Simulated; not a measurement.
Crystal: TiAs.

```
Ti As
1.0
     3.58633    0.00000    0.00000
     0.00000    3.58633    0.00000
     0.00000    0.00000    2.80932
Ti As
1 1
Direct
  0.00000 0.00000 0.00000
  0.50000 0.50000 0.00000
```

The cell was built by a generator and needn't be a form met in nature.

- Program: an electronic-structure code
- Task: relaxation of cell and atoms
- Functional: LDA
- Potentials or basis: built-in PAW
- Cutoff: 420 eV (not typed: the program's choice for these potentials)
- k mesh: 8 × 8 × 9
- Occupations: fermi-dirac, width 0.05 eV
- Spin: no spin polarisation
- Hubbard terms: Ti d U = 1 eV

At the start: volume 18.07 Å³/atom.

Where does the relaxation end?

It ends after 5 steps and the volume is 17.93 Å³/atom (-0.7 %); space group P4/mmm (No. 123, to 0.05 Å).

Step by step:
| step | energy change (eV) | largest force (eV/Å) | volume (Å³) |
| --- | --- | --- | --- |
| 1 | 0.0000 | 0.0000 | 36.13 |
| 2 | -0.0064 | 0.0000 | 35.93 |
| 3 | -0.0066 | 0.0000 | 35.85 |
| 4 | -0.0066 | 0.0000 | 35.86 |
| 5 | -0.0066 | 0.0000 | 35.86 |

Final structure:
```
CELL_PARAMETERS angstrom
3.55782 0.00000 0.00000
0.00000 3.55782 0.00000
0.00000 0.00000 2.83312
ATOMIC_POSITIONS crystal
Ti 0.00000 0.00000 0.00000
As 0.50000 0.50000 0.00000
```

Caveat: the plane-wave basis is chosen anew once the cell has moved, so the energies of steps on either side of that aren't comparable; U without spin polarisation on a metal has little footing; the PAW data sets come from PBE, with cores solved anew for the run's functional, which leaves a small shift of forces and pressure; the U is typed as a test and isn't derived for this compound.

The LDA+U cell relaxation behind this (2 atoms in its input) took 20 s on 2 threads of Intel Xeon Platinum 8259CL (Skylake/Cascade Lake), with a peak memory of 0.45 GiB. Command: `dft run input.yaml --threads 2 --pin off --max-ram 5632MiB --backend cpu --events-out ev --progress --plain --runs-dir out`. The host was shared with other jobs. The program was a development build.
